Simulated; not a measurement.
The elements of this relaxed trial crystal are hidden behind letters.

```
lattice vectors (Å)
   4.4381    0.0000    0.0000
   0.0000    8.8985    0.0000
   0.0000    0.0000    6.2938
fractional positions
X 0.0000 0.7582 0.0003
X 0.5000 0.0000 0.5009
X 0.0000 0.2418 0.0003
Z 0.5000 0.5000 0.5008
Q 0.5000 0.7620 0.7595
Q 0.0000 0.0000 0.2576
Q 0.5000 0.2380 0.7595
Q 0.0000 0.5000 0.2212
```

Computed with DFT PBE, scalar-relativistic, plane waves, PAW. Cutoff 420 eV, Γ-centred 6×4×4 mesh (8-atom cell), Gaussian smearing of 0.02 eV, no spin polarisation.

- Space group: Pmm2 (No. 25)
- Conventional cell: a = 4.438 Å, b = 8.899 Å, c = 6.294 Å
- Volume per atom: 31.07 Å³
- Density: 5.47 g/cm³
- Energy over the elements: −0.459 eV/atom
- Gap on the 6×4×4 mesh of the 8-atom cell: 0.87 eV

Energies are uncorrected and count from the elements' standard states at the same level.

Problem. X is a d-block element of period 4, Z is a d-block element of period 5 and Q is a p-block element of period 5. Which elements are they?

Solution. X = Zn, Z = Cd, Q = Te, so the formula is Zn3CdTe4. Density times volume gives a mean mass of 5.47 × 31.07/1.6605 = 102.4 u per atom, and this set has 102.4 u. Among the elements that the hints allow, noble gases aside, only these give it. Zn on a site of symmetry m has 4 Te at 2.69 Å; Cd is surrounded by 4 Te at 2.83–2.84 Å; around Te on a site of symmetry m lie 3 Zn at 2.67–2.69 Å and 1 Cd at 2.84 Å; 3 more sites not described.

These runs have no spin–orbit coupling, which can matter for Te. Kohn–Sham gaps at this level usually fall short of measured ones. The missing spin–orbit coupling can work the other way here. A later test with randomly moved atoms came back to the same energy, though modes that don't fit the test's cell weren't probed.

Wall-clock times with 8 atoms in the input, where recorded: PBE single point, 3.5 s; PBE cell relaxation, 20 s. They ran on 4 threads of Intel Xeon 6975P-C (Granite Rapids). Launch command: `dft run input.yaml --threads 4 --pin off --max-ram 8192MiB --backend cpu --events-out ev --progress --plain --runs-dir out`. Each time covers all that its run computed. The hosts were shared, so the times are rough. The program was a development build.
